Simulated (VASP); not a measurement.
Wanted: the native input for a VASP 6.6.1 run.

```
Task                   : relaxation of cell and atoms
Functional             : PBE
Potentials or basis    : VASP PAW PBE potentials, release 64 (Si, Ge_d)
Cutoff                 : 520 eV
k mesh                 : 4 × 4 × 2
Occupations            : gaussian, width 0.15 eV
Spin                   : no spin polarisation
Further INCAR settings : PREC = Normal; ALGO = Fast; EDIFF = 0.0001; IBRION = 2; EDIFFG = -0.08; NSW = 24; ISIF = 3
```

The structure of Si3Ge lies in POSCAR:

```
Si3Ge
1.0
    4.5773781600      0.0000000000      0.0000000000
   -2.2886890800      3.9641257700      0.0000000000
    0.0000000000      0.0000000000      8.1232489400
Si Ge
6 2
Direct
    0.3333333300      0.6666666700      0.5600000000
    0.6666666700      0.3333333300      0.0600000000
    0.3333333300      0.6666666700      0.9400000000
    0.6666666700      0.3333333300      0.4400000000
    0.0000000000      0.0000000000      0.2500000000
    0.0000000000      0.0000000000      0.7500000000
    0.3333333300      0.6666666700      0.2500000000
    0.6666666700      0.3333333300      0.7500000000
```

The cell was built by a generator and needn't be a form met in nature.

The input as run:

INCAR

```
PREC = Normal
ENCUT = 520
EDIFF = 1E-4
ISMEAR = 0
SIGMA = 0.15
LREAL = False
LASPH = True
NELM = 60
ALGO = Fast
ISIF = 3
LWAVE = False
LCHARG = False
GGA = PE
IBRION = 2
NSW = 24
EDIFFG = -0.08
```

KPOINTS

```
Automatic mesh
0
Gamma
  4 4 2
```

Potentials or basis: VASP PAW PBE potentials, release 64 (Si, Ge_d).

Launch:

```sh
$ cat potpaw_PBE.64/Si/POTCAR potpaw_PBE.64/Ge_d/POTCAR > POTCAR
$ mpirun -np 1 vasp_std > vasp.out
```

It gave:

* Relaxed volume: 17.37 Å³/atom
* Relaxed cell: a = 4.598 Å, b = 4.598 Å, c = 7.589 Å, α = 90.00°, β = 90.00°, γ = 120.00°
* Space group after relaxing (to 0.05 Å): P6_3/mmc (No. 194)
* Energy gained by relaxing: 55.7 meV/atom
* Ionic steps: 20
* Pressure after relaxing: 0.0 GPa
* Largest force after relaxing: 0.008 eV/Å
* Band gap on the k mesh: none (metal or under the smearing width)

Caveat: the k mesh is coarse (spacing up to 0.40 Å⁻¹), so the values aren't converged; the relaxation stopped at a loose force limit of 0.08 eV/Å, so its end isn't a converged minimum.

It took 5.6 min on 1 thread of Intel(R) Xeon(R) Platinum 8375C CPU @ 2.90GHz (Ice Lake) (shared host), peak memory 0.21 GiB.
